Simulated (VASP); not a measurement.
# Ni: surface energy

Ni, slab, 10 atoms in the cell. PBEsol; PAW potentials Ni (PBE set).

Crystal: Ni, Fm-3m; Vacuum (Å): 12; k-point spacing in the plane (1/Å): 0.25; Face: (1 0 0); Atomic planes: 10; Free planes on each face: all; Starting cell: bulk cell relaxed first with the same functional.

## Input

INCAR.step1:
```
SYSTEM = Ni
ALGO     = Normal         ! electronic algorithm
EDIFF    = 1E-7           ! SCF threshold, eV
ENCUT    = 400            ! plane-wave cutoff, eV
GGA      = PS             ! functional
ISMEAR   = 1              ! smearing method
ISPIN    = 2              ! spin polarisation
KPAR     = 8            
LASPH    = .True.         ! aspherical terms in the spheres
LCHARG   = .False.        ! write CHGCAR
LMAXMIX  = 4              ! l up to which the mixer works
LORBIT   = 11             ! projections on sites
LREAL    = .False.        ! projectors in reciprocal space
LWAVE    = .False.        ! write WAVECAR
MAGMOM   = 1              ! initial moments
NELM     = 120            ! most SCF steps
PREC     = Accurate       ! precision mode
SIGMA    = 0.1            ! smearing width, eV
```

INCAR.step2, as INCAR.step1 but for:
```
- MAGMOM = 1
+ MAGMOM = 1 1 1 1 1 1 1 1 1 1
```

INCAR.step3, as INCAR.step2 but for:
```
+ DIPOL = 0.5 0.5 0.5
+ EDIFFG = -0.005
+ IBRION = 2
+ IDIPOL = 3
+ ISIF = 2
+ LDIPOL = .True.
+ LVACPOTAV = .True.
+ LVHAR = .True.
+ NSW = 80
```

KPOINTS.step1:
```
Automatic mesh
0
Gamma
  11 11 31
  0 0 0
```

KPOINTS.step2:
```
Automatic mesh
0
Gamma
  11 11 1
  0 0 0
```

POSCAR.step1:
```
Ni
1.0
    2.4452189873      0.0000000000      0.0000000000
    0.0000000000      2.4452189873      0.0000000000
    1.2226094936      1.2226094936      1.7290309273
Ni
1
Direct
    0.0000000000      0.0000000000      0.0000000000
```

POSCAR.step2:
```
Ni
1.0
    2.4452189873      0.0000000000      0.0000000000
    0.0000000000      2.4452189873      0.0000000000
    0.0000000000      0.0000000000     27.5612783480
Ni
10
Direct
    0.2500000000      0.2500000000      0.2176967238
    0.7500000000      0.7500000000      0.2804307852
    0.2499999999      0.2499999999      0.3431648465
    0.7499999999      0.7499999999      0.4058989080
    0.2499999999      0.2499999999      0.4686329693
    0.7499999999      0.7499999999      0.5313670307
    0.2499999999      0.2499999999      0.5941010920
    0.7499999998      0.7499999998      0.6568351535
    0.2499999998      0.2499999998      0.7195692148
    0.7499999998      0.7499999998      0.7823032762
```

Commands (each step's output is kept before the next begins):
```
cat potpaw_PBE.64/Ni/POTCAR > POTCAR
cp INCAR.step1 INCAR
cp KPOINTS.step1 KPOINTS
cp POSCAR.step1 POSCAR
mpirun -np 8 vasp_std > vasp.out
rm WAVECAR CHG
cp INCAR.step2 INCAR
cp KPOINTS.step2 KPOINTS
cp POSCAR.step2 POSCAR
mpirun -np 8 vasp_std > vasp.out
rm WAVECAR CHG
cp INCAR.step3 INCAR
mpirun -np 8 vasp_std > vasp.out
```

## Result

- Surface energy (J/m²): 2.62
- Surface energy, atoms not relaxed (J/m²): 2.65
- Work function, upper and lower face (eV): 5.06, 5.06

Work function: 5.06 eV on both faces.

Spacings from the top against the bulk: -3.4 %, +0.9 %, +0.3 %.

VASP 6.6.1 took 620 s on 8 cores (Intel Xeon 6975P-C (Granite Rapids)), a shared host.
